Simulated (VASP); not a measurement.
# MgSe in VASP: work function with PBEsol

Aim: the work function of MgSe with PBEsol.

All numbers are computed with VASP 6.6.1; they aren't measurements. Logs are shortened: lines on timing, memory, paths and dates and some standing lists are left out, and cuts for length are marked.

**1. The structure**

The cell holds a slab with vacuum, 12 atoms: a = 3.853 Å, b = 3.853 Å, c = 27.621 Å, α = 90.00°, β = 90.00°, γ = 90.00°.

The cell was built by a generator and needn't be a form met in nature.

**2. Work function, PBEsol**

INCAR reads:

```
SYSTEM = MgSe
PREC = Accurate ; ENCUT = 520
EDIFF = 1E-6 ; ISMEAR = 0
SIGMA = 0.03 ; LREAL = .FALSE.
LASPH = .TRUE. ; NELM = 100
ALGO = Normal ; ISIF = 2
LWAVE = .FALSE. ; LCHARG = .TRUE.
LDIPOL = .TRUE. ; IDIPOL = 3
DIPOL = 0.5 0.5 0.500 ; GGA = PS
LVHAR = .TRUE. ; LVACPOTAV = .TRUE.
KPAR = 4
```

KPOINTS reads:

```
regular mesh
0
G
  7 7 1
  0 0 0
```

POSCAR reads:

```
MgSe                                    
1.0
    3.8526006300      0.0000000000      0.0000000000
    0.0000000000      3.8526006300      0.0000000000
    0.0000000000      0.0000000000     27.6210000000
  Mg              Se            
     6     6
Direct
     0.0000000000000000    0.0000000000000000    0.2590783597836770
     0.5000000000000000    0.5000000000000000    0.3485290613896942
     0.0000000000000000    0.0000000000000000    0.4523517658058730
     0.5000000000000000    0.5000000000000000    0.5476482341941271
     0.0000000000000000    1.0000000000000000    0.6514709386103058
     0.5000000000000000    0.5000000000000000    0.7409216402163229
     0.5000000000000000    0.5000000000000000    0.2495838559845488
     0.0000000000000000    0.0000000000000000    0.3536573161439225
     0.5000000000000000    0.5000000000000000    0.4495762989233099
     0.0000000000000000    0.0000000000000000    0.5504237010766901
     0.5000000000000000    0.5000000000000000    0.6463426838560774
     0.0000000000000000    0.0000000000000000    0.7504161440154512
```

Potentials or basis: VASP PAW PBE potentials, release 64 (Mg, Se).

Command:

```bash
cat potpaw_PBE.64/Mg/POTCAR potpaw_PBE.64/Se/POTCAR > POTCAR
mpirun -np 4 vasp_std > vasp.out
```

OUTCAR:

```text
SYSTEM = MgSe
   PREC = Accurate
   ENCUT = 520
   EDIFF = 1E-6
   ISMEAR = 0
   LREAL = .FALSE.
   LASPH = .TRUE.
   NELM = 100
   ISIF = 2
   GGA = PS

 ion  position               nearest neighbor table
   1  0.000  0.000  0.259-   8 2.61   7 2.74   7 2.74   7 2.74   7 2.74
   2  0.500  0.500  0.349-   8 2.73   8 2.73   8 2.73   8 2.73   7 2.73   9 2.79
   3  0.000  0.000  0.452-  10 2.71   9 2.73   9 2.73   9 2.73   9 2.73   8 2.73
   4  0.500  0.500  0.548-   9 2.71  10 2.73  10 2.73  10 2.73  10 2.73  11 2.73
   5  0.000  0.000  0.651-  11 2.73  11 2.73  11 2.73  11 2.73  12 2.73  10 2.79
   6  0.500  0.500  0.741-  11 2.61  12 2.74  12 2.74  12 2.74  12 2.74
   7  0.500  0.500  0.250-   2 2.73   1 2.74   1 2.74   1 2.74   1 2.74
   8  0.000  0.000  0.354-   1 2.61   3 2.73   2 2.73   2 2.73   2 2.73   2 2.73
   9  0.500  0.500  0.450-   4 2.71   3 2.73   3 2.73   3 2.73   3 2.73   2 2.79
  10  0.000  0.000  0.550-   3 2.71   4 2.73   4 2.73   4 2.73   4 2.73   5 2.79
  11  0.500  0.500  0.646-   6 2.61   4 2.73   5 2.73   5 2.73   5 2.73   5 2.73
  12  0.000  0.000  0.750-   5 2.73   6 2.74   6 2.74   6 2.74   6 2.74

  LATTYP: Found a simple tetragonal cell.
 ALAT       =     3.8526006300
 C/A-ratio  =     7.1694428394

  Lattice vectors:

 A1 = (   3.8526006300,   0.0000000000,   0.0000000000)
 A2 = (   0.0000000000,   3.8526006300,   0.0000000000)
 A3 = (   0.0000000000,   0.0000000000,  27.6210000000)

Analysis of symmetry for initial positions (statically):
=====================================================================
 Subroutine PRICEL returns:
 Original cell was already a primitive cell.

 Routine SETGRP: Setting up the symmetry group for a
 simple tetragonal supercell.

 Subroutine GETGRP returns: Found 16 space group operations
 (whereof  8 operations were pure point group operations)
 out of a pool of 16 trial point group operations.

The static configuration has the point symmetry C_4v.
 The point group associated with its full space group is D_4h.

Analysis of symmetry for dynamics (positions and initial velocities):
=====================================================================
 Subroutine PRICEL returns:
 Original cell was already a primitive cell.

 Routine SETGRP: Setting up the symmetry group for a
 simple tetragonal supercell.

 Subroutine GETGRP returns: Found 16 space group operations
 (whereof  8 operations were pure point group operations)
 out of a pool of 16 trial point group operations.

The dynamic configuration has the point symmetry C_4v.
 The point group associated with its full space group is D_4h.

 Subroutine INISYM returns: Found 16 space group operations
 (whereof  8 operations are pure point group operations),
 and found     1 'primitive' translations

----------------------------------------------------------------------------------------

                                     Primitive cell

  volume of cell :     409.9656

  direct lattice vectors                    reciprocal lattice vectors
     3.852600630  0.000000000  0.000000000     0.259564927  0.000000000  0.000000000
     0.000000000  3.852600630  0.000000000     0.000000000  0.259564927  0.000000000
     0.000000000  0.000000000 27.621000000     0.000000000  0.000000000  0.036204337

  length of vectors
     3.852600630  3.852600630 27.621000000     0.259564927  0.259564927  0.036204337

  position of ions in fractional coordinates (direct lattice)
     0.000000000  0.000000000  0.259078360
     0.500000000  0.500000000  0.348529061
     0.000000000  0.000000000  0.452351766
     0.500000000  0.500000000  0.547648234
     0.000000000  0.000000000  0.651470939
     0.500000000  0.500000000  0.740921640
     0.500000000  0.500000000  0.249583856
     0.000000000  0.000000000  0.353657316
     0.500000000  0.500000000  0.449576299
     0.000000000  0.000000000  0.550423701
     0.500000000  0.500000000  0.646342684
     0.000000000  0.000000000  0.750416144

  ion indices of the primitive-cell ions
   primitive index   ion index
                 1           1
                 2           2
                 3           3
                 4           4
                 5           5
                 6           6
                 7           7
                 8           8
                 9           9
                10          10
                11          11
                12          12

----------------------------------------------------------------------------------------

 KPOINTS: regular mesh

Automatic generation of k-mesh.
 Grid dimensions read from file:
 generate k-points for:    7    7    1

 Generating k-lattice:

  Cartesian coordinates                     Fractional coordinates (reciprocal lattice)
     0.037080704  0.000000000  0.000000000     0.142857143  0.000000000  0.000000000
     0.000000000  0.037080704  0.000000000     0.000000000  0.142857143  0.000000000
     0.000000000  0.000000000  0.036204337     0.000000000  0.000000000  1.000000000

  Length of vectors
     0.037080704  0.037080704  0.036204337

  Shift w.r.t. Gamma in fractional coordinates (k-lattice)
     0.000000000  0.000000000  0.000000000

 Subroutine IBZKPT returns following result:
 ===========================================

 Found     10 irreducible k-points:

 Following reciprocal coordinates:
            Coordinates               Weight
  0.000000  0.000000  0.000000      1.000000
  0.142857  0.000000  0.000000      4.000000
  0.285714  0.000000  0.000000      4.000000
  0.428571  0.000000  0.000000      4.000000
  0.142857  0.142857  0.000000      4.000000
  0.285714  0.142857  0.000000      8.000000
  0.428571  0.142857  0.000000      8.000000
  0.285714  0.285714  0.000000      4.000000
  0.428571  0.285714  0.000000      8.000000
  0.428571  0.428571  0.000000      4.000000
   k-points           NKPTS =     10   k-points in BZ     NKDIM =     10   number of bands    NBANDS=     31
   number of dos      NEDOS =    301   number of ions     NIONS =     12
   total plane-waves  NPLWV = 189000
   dimension x,y,z NGX =    30 NGY =   30 NGZ =  210
   dimension x,y,z NGXF=    60 NGYF=   60 NGZF=  420
   ions per type =               6   6
   NGX,Y,Z   is equivalent  to a cutoff of  12.95, 12.95, 12.64 a.u.
   NGXF,Y,Z  is equivalent  to a cutoff of  25.89, 25.89, 25.28 a.u.
 SYSTEM =  MgSe
   PREC   = accura    normal or accurate (medium, high low for compatibility)
   ISTART =      0    job   : 0-new  1-cont  2-samecut
   ICHARG =      2    charge: 1-file 2-atom 10-const
   ISPIN  =      1    spin polarized calculation?
   LNONCOLLINEAR =      F non collinear calculations
   LSORBIT =      F    spin-orbit coupling
   LASPH  =      T    aspherical Exc in radial PAW
   ENCUT  =  520.0 eV  38.22 Ry    6.18 a.u.   7.16  7.16 51.36*2*pi/ulx,y,z
   NELM   =    100;   NELMIN=  2; NELMDL= -5     # of ELM steps
   EDIFF  = 0.1E-05   stopping-criterion for ELM
   LREAL  =      F    real-space projection
[... 7 lines left out ...]
   TEBEG  =    0.0;   TEEND  =   0.0 temperature during run
   PSTRESS=    0.0 pullay stress
   NELECT =      48.0000    total number of electrons
   NUPDOWN=      -1.0000    fix difference up-down
   EMIN   =  10.00;   EMAX   =-10.00  energy-range for DOS
   EFERMI =   0.00;   METHOD = LEGACY
   ISMEAR =     0;   SIGMA  =   0.03  broadening in eV -4-tet -1-fermi 0-gaus
   EFERMI_NEDOS =   21; number of points for ismear=-14 and -15
   IALGO  =     38    algorithm
   IMIX   =      4    mixing-type and parameters
     AMIX     =   0.40;   BMIX     =  1.00
     AMIX_MAG =   1.60;   BMIX_MAG =  1.00
  volume/ion in A,a.u.               =      34.16       230.55
  Fermi-wavevector in a.u.,A,eV,Ry     =   0.800890  1.513462  8.727111  0.641425
  Thomas-Fermi vector in A             =   1.908272
   LORBIT       =      0    0 simple, 1 ext, 2 COOP (PROOUT), +10 PAW based schemes
   GGA     = PS    functional components
   LHFCALC =     F    Hartree Fock is set to
   AEXX    =    0.0000 exact exchange contribution
   IVDW    =     0    specifies the selected vdW correction
   LEPSILON=     F    determine dielectric tensor
   LRPA    =     F    only Hartree local field effects (RPA)
 non-spin polarized calculation
 Gauss-broadening in eV      SIGMA  =   0.03
  energy-cutoff  :      520.00
  volume of cell :      409.97
 maximum number of plane-waves:     11080
 NGX is ok and might be reduce to    30
   NGX = 15   NGY = 15   NGZ =103

 dipolmoment           0.000000      0.000000      0.000000 electrons x Angstroem

 number of electron      48.0000008 magnetization

 dipolmoment           0.000000      0.000000     -0.000000 electrons x Angstroem

 Free energy of the ion-electron system (eV)
  ---------------------------------------------------
  ext. energy  EPLUGINS =         0.00000000
  ---------------------------------------------------
  free energy    TOTEN  =       -47.88830510 eV

  energy without entropy =      -47.88830510  energy(sigma->0) =      -47.88830510

 E-fermi :  -0.1373     XC(G=0):  -6.1731

 val. band max:       -0.3169083539   @ k =   0.0000   0.0000   0.0000
 cond. band min:       1.7388180093   @ k =   0.0000   0.0000   0.0000
 fundamental gap:      2.0557263632
 Fermi energy:        -0.1372914038

 k-point     1 :       0.0000    0.0000    0.0000
  band No.  band energies     occupation
      1     -13.1196      2.00000
      2     -12.9466      2.00000
      3     -12.5436      2.00000
      4     -12.2167      2.00000
      5     -11.9931      2.00000
      6     -11.7927      2.00000
[... 23 lines left out ...]
     30       3.6215      0.00000
     31       3.7314      0.00000
[... 275 lines left out ...]
      1     -11.8808      2.00000
      2     -11.8747      2.00000
      3     -11.7113      2.00000
      4     -11.6709      2.00000
      5     -11.4750      2.00000
      6     -11.4749      2.00000
[... 23 lines left out ...]
     30       3.5889      0.00000
     31       3.9757      0.00000

------------------------ aborting loop because EDIFF is reached ----------------------------------------

  FORCE on cell =-STRESS in cart. coord.  units (eV):
  Direction    XX          YY          ZZ          XY          YZ          ZX
  --------------------------------------------------------------------------------------
  -------------------------------------------------------------------------------------
  Total       -2.5848704     -2.5848704     -0.0721864      0.0000000      0.0000000      0.0000000
  in kB      -10.1018748    -10.1018748     -0.2821101      0.0000000      0.0000000      0.0000000
  external PRESSURE =      -6.8286199 kB  Pullay stress =       0.0000000 kB

 VOLUME and BASIS-vectors are now :
 -----------------------------------------------------------------------------
  energy-cutoff  :      520.00
  volume of cell :      409.97
      direct lattice vectors                 reciprocal lattice vectors
     3.852600630  0.000000000  0.000000000     0.259564927  0.000000000  0.000000000
     0.000000000  3.852600630  0.000000000     0.000000000  0.259564927  0.000000000
     0.000000000  0.000000000 27.621000000     0.000000000  0.000000000  0.036204337

 POSITION                                       TOTAL-FORCE (eV/Angst)
 -----------------------------------------------------------------------------------
      0.00000      0.00000      7.15600        -0.000000     -0.000000      0.004237
      1.92630      1.92630      9.62672        -0.000000      0.000000      0.006543
      0.00000      0.00000     12.49441        -0.000000      0.000000      0.009508
      1.92630      1.92630     15.12659         0.000000      0.000000     -0.009508
      0.00000      0.00000     17.99428         0.000000      0.000000     -0.006543
      1.92630      1.92630     20.46500        -0.000000      0.000000     -0.004237
      1.92630      1.92630      6.89376        -0.000000     -0.000000     -0.002215
      0.00000      0.00000      9.76837        -0.000000      0.000000     -0.009402
      1.92630      1.92630     12.41775        -0.000000      0.000000      0.009890
      0.00000      0.00000     15.20325        -0.000000     -0.000000     -0.009890
      1.92630      1.92630     17.85263         0.000000     -0.000000      0.009402
      0.00000      0.00000     20.72724        -0.000000      0.000000      0.002215
 -----------------------------------------------------------------------------------
    total drift:                               -0.000000      0.000000      0.000000

  FREE ENERGIE OF THE ION-ELECTRON SYSTEM (eV)
  ---------------------------------------------------
  free  energy   TOTEN  =       -47.8883050999 eV

  energy  without entropy=      -47.8883050999  energy(sigma->0) =      -47.88830510

 vacuum level on the upper side and lower side of the slab         4.965         4.965
```

Run time: 66 s. Hardware: 4 MPI ranks of Intel Xeon Platinum 8488C (Sapphire Rapids), shared host; peak memory 0.47 GiB.

What came out:

| Property | Result |
| --- | --- |
| Free energy | -47.8883 eV |
| Largest force | 0.010 eV/Å |
| Band gap on the k mesh | 2.06 eV, direct |
| Ionisation potential of the upper face | 5.28 eV |

Forces on the atoms (eV/Å):
```
Mg   0.000  0.000  0.004
Mg   0.000  0.000  0.007
Mg   0.000  0.000  0.010
Mg   0.000  0.000 -0.010
Mg   0.000  0.000 -0.007
Mg   0.000  0.000 -0.004
Se   0.000  0.000 -0.002
Se   0.000  0.000 -0.009
Se   0.000  0.000  0.010
Se   0.000  0.000 -0.010
Se   0.000  0.000  0.009
Se   0.000  0.000  0.002
```

Caveat: the PAW data sets were made with another functional, which shifts forces and pressure a little.
